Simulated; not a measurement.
PbCl₂ in the 3R-MoS2-type structure, relaxed with r2SCAN+rVV10, was run under altered settings. All numbers are computed, without spin polarisation but where a row says otherwise.

```xyz
3
Lattice="2.0518 1.1846 6.1961 -2.0518 1.1846 6.1961 0.0000 -2.3692 6.1961" Properties=species:S:1:pos:R:3 pbc="T T T"
Pb    0.0000    0.0000    0.0022
Cl    0.0000    0.0000    7.8966
Cl    0.0000    0.0000    4.4935
```

The base run's other keys:
```yaml
kpoints:
  mp_grid: { grid: [4, 4, 4] }
hamiltonian:
  xc: hse06
scf:
  occupations: { method: fixed }
  n_extra_bands: 4
```

It takes 13 iterations with 1737 plane waves at 420 eV and 13 k points, and leaves a mean stress of +1.06 GPa. The gap over this mesh is 4.098 eV. It ran on 4 threads of Arm Neoverse N1 (shared host).

Outcomes, with energy and stress as changes against the base:

| setting | outcome | ΔF (meV/atom) | Δ mean stress (GPa) | gap on the mesh (eV) | iterations | wall time |
| --- | --- | --- | --- | --- | --- | --- |
| PBE hybrid, exx coeff 0.75, omega 0.5 1/Å | converged | – | -0.8 | 4.425 | 17 | 40 s |
| PBE hybrid, exx coeff 0.2, omega 0.2078 1/Å | converged | – | +0.1 | 3.920 | 13 | 32 s |
| PBE hybrid, exx coeff 0.35, omega 0.1 1/Å | converged | – | -0.3 | 4.926 | 13 | 33 s |
| PBE hybrid, exx coeff 0.5, omega 0.2078 1/Å | converged | – | -0.6 | 5.009 | 17 | 39 s |
| PBE hybrid, exx coeff -0.2, omega 0.2078 1/Å | refused | – | – | – | – | 0.04 s |
| basis.xc_grid: 3 | converged | 0.0 | 0.0 | 4.098 | 13 | 33 s |

A dash marks a value that wasn't obtained or can't be compared. Stress is positive in compression. The base took 35 s.

- PBE hybrid, exx coeff 0.75, omega 0.5 1/Å. That is 75 % exact exchange, screened with ω = 0.5 1/Å, against HSE06's 25 % screened at 0.208 1/Å. The mean stress moves by -0.8 GPa and the gap on the mesh by +0.327 eV (to 4.425). Totals of different functionals aren't comparable.
- PBE hybrid, exx coeff 0.2, omega 0.2078 1/Å. That is 20 % exact exchange, screened with ω = 0.2078 1/Å, against HSE06's 25 % screened at 0.208 1/Å. The mean stress moves by +0.1 GPa and the gap on the mesh by -0.178 eV (to 3.920). Totals of different functionals aren't comparable.
- PBE hybrid, exx coeff 0.35, omega 0.1 1/Å. That is 35 % exact exchange, screened with ω = 0.1 1/Å, against HSE06's 25 % screened at 0.208 1/Å. The mean stress moves by -0.3 GPa and the gap on the mesh by +0.829 eV (to 4.926). Totals of different functionals aren't comparable. The program warns that on this mesh the truncation of the exchange isn't bounded, so part of the change can be an error of the mesh.
- PBE hybrid, exx coeff 0.5, omega 0.2078 1/Å. That is 50 % exact exchange, screened with ω = 0.2078 1/Å, against HSE06's 25 % screened at 0.208 1/Å. The mean stress moves by -0.6 GPa and the gap on the mesh by +0.911 eV (to 5.009). Totals of different functionals aren't comparable.
- PBE hybrid, exx coeff -0.2, omega 0.2078 1/Å. The program doesn't start. Error: invalid value for `hamiltonian.xc.exx.coeff`: must be finite and in (0, 1]; got -0.2

Within 1 meV an atom, 0.1 GPa and 0.005 eV of the base stay: basis.xc_grid: 3.

Spin-orbit coupling is left out; in compounds of Pb, Bi, Tl or Hg it can lower a gap by up to about 1 eV, split its edges or invert the bands.

The program warns that its thresholds are loose for a hybrid's stress.

The meshes of the hybrids are coarse, so their gaps aren't converged to the digits shown.
